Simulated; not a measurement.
K₃ZnH₅: ⁶⁷Zn NMR of the central transition

Cell: an entry of the Crystallography Open Database (COD) whose atoms were relaxed with PBE, the cell held.

Space group I4/mcm (No. 140); a = 7.5819, c = 11.1671 Å.

| site | Wyckoff | site symmetry | x | y | z |
| --- | --- | --- | --- | --- | --- |
| K1 | 8h | m.2m | 0.6797 | 0.1797 | 0.0000 |
| K5 | 4a | 422 | 0.0000 | 0.0000 | 0.2500 |
| Zn | 4b | -42m | 0.0000 | 0.5000 | 0.2500 |
| H9 | 4c | 4/m.. | 0.0000 | 0.0000 | 0.0000 |
| H11 | 16l | ..m | 0.1245 | 0.6245 | 0.1619 |

One atom of each set is listed; the run and its k-mesh use a cell of 18 atoms with edges of 7.74, 7.74, 7.74 Å.

The numbers come from a DFT calculation (r2SCAN, plane waves and PAW, scalar-relativistic, 500 eV cutoff, Γ-centred 5×5×5 k-points, Fermi–Dirac smearing 0.02 eV).

⁶⁷Zn has I = 5/2 and Q = 122.0 mb (Pyykkö 2018); at 18.8 T its Larmor frequency is ν₀ = 50.2 MHz. Only the quadrupole interaction is simulated: positions count from each site's isotropic chemical shift, and J coupling is left out, as are shift anisotropy and dipolar coupling, which fast spinning averages.

(1) Simulate the second-order pattern (fast magic-angle spinning, Gaussian broadening 0.1 kHz) of site Zn (4 H at 1.66 Å).

Answers

(1) The calculation gives C_Q = -2.65 MHz and η = 0.00, so ν_Q = 0.398 MHz and the centre of gravity lies at -16.8 ppm (-0.843 kHz).

(offset (kHz), height): (-2.191, 0), (-2.126, 2), (-2.062, 5), (-1.997, 5), (-1.933, 6), (-1.868, 6), (-1.804, 6), (-1.739, 6), (-1.675, 6), (-1.610, 7), (-1.546, 7), (-1.481, 7), (-1.417, 10), (-1.352, 42), (-1.288, 81), (-1.223, 66), (-1.159, 51), (-1.094, 45), (-1.030, 42), (-0.965, 41), (-0.900, 40), (-0.836, 40), (-0.771, 40), (-0.707, 42), (-0.642, 44), (-0.578, 47), (-0.513, 52), (-0.449, 63), (-0.384, 87), (-0.320, 100), (-0.255, 37), (-0.191, 3)

An axis of threefold or higher order runs through Zn, so V_zz lies along it and η is zero.

With these PAW files V_zz is typically within 2 to 3 % of all-electron values, but misses above 10 % occur on Zn.

Time and hardware: the run behind this (18 atoms in its input) took 29 s of wall time on one thread of Intel Xeon 6975P-C (Granite Rapids). Launch command: `dft run input.yaml --threads 1 --pin off --max-ram 2560MiB --backend cpu --events-out ev --progress --plain --runs-dir out`. The host was shared, so the time is rough. The program was a development build.
